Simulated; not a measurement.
All numbers below come from DFT PBE, scalar-relativistic, plane waves, PAW. Cutoff 420 eV, Γ-centred meshes of about 0.25 Å⁻¹ or finer for metals and 0.3 Å⁻¹ for insulators (2π included), Gaussian smearing. No spin polarisation.

All energies are static (0 K, no zero-point motion).

Two relaxed structures of In4PtSe:

A.

```xyz
12
Lattice="6.9504 0.0000 0.0000 0.0000 6.9504 0.0000 0.0000 0.0000 5.9597" Properties=species:S:1:pos:R:3 pbc="T T T"
In    2.2858    0.8765    0.0000
In    2.2858    6.0739    2.9799
In    6.0739    2.2858    0.0000
In    0.8765    4.6646    0.0000
In    4.6646    0.8765    2.9799
In    6.0739    4.6646    2.9799
In    4.6646    6.0739    0.0000
In    0.8765    2.2858    2.9799
Pt    0.0000    0.0000    4.4698
Pt    0.0000    0.0000    1.4899
Se    3.4752    3.4752    4.4698
Se    3.4752    3.4752    1.4899
```

B.

```xyz
6
Lattice="4.0129 0.0000 0.0000 -2.0065 3.4753 0.0000 0.0000 0.0000 11.2907" Properties=species:S:1:pos:R:3 pbc="T T T"
In    2.0065    1.1584    9.8266
In    0.0000    2.3169    1.4642
In    0.0000    2.3169    7.4674
In    2.0065    1.1584    3.8233
Pt    0.0000    0.0000    0.0000
Se    0.0000    0.0000    5.6454
```

Question: Which would you expect to be lower, and how large is the difference?

Answer: B is lower, by 96 meV/atom. A has space group P4/mcc (No. 124), 24.0 Å³/atom and no gap on its mesh; B has space group P-3m1 (No. 164), 26.2 Å³/atom and no gap. Counting In or Pt atoms around Se (for each partner element, those within 1.25 times its shortest distance or 1.15 times the sum of covalent radii, where it is the nearest in units of that sum or under 1.3; the shortest distance is added where it is long for a bond), A has Se 8 from 3.2 Å and B has Se 6. The lower one is the more open, so pressure narrows the difference. Both come from trial cells of a structure search.

These runs have no spin–orbit coupling, which can matter for Pt. Trial moments fell under 0.15 μB along the way in P-3m1; another start might hold them. Cells relaxed within their symmetry can be saddle points.

Wall-clock times, where recorded: PBE single point (2 runs, 6 atoms), 29 to 31 s each; PBE cell relaxation (2 runs, 6 to 12 atoms), 2.4 to 6.7 min each. They ran on one thread of Intel Xeon Platinum 8259CL (Skylake/Cascade Lake). Launch command: `dft run input.yaml --threads 1 --pin off --max-ram 2560MiB --backend cpu --events-out ev --progress --plain --runs-dir out`. The times give a sense of scale, and aren't a controlled comparison. The hosts were shared, so the times are rough. The program was a development build.
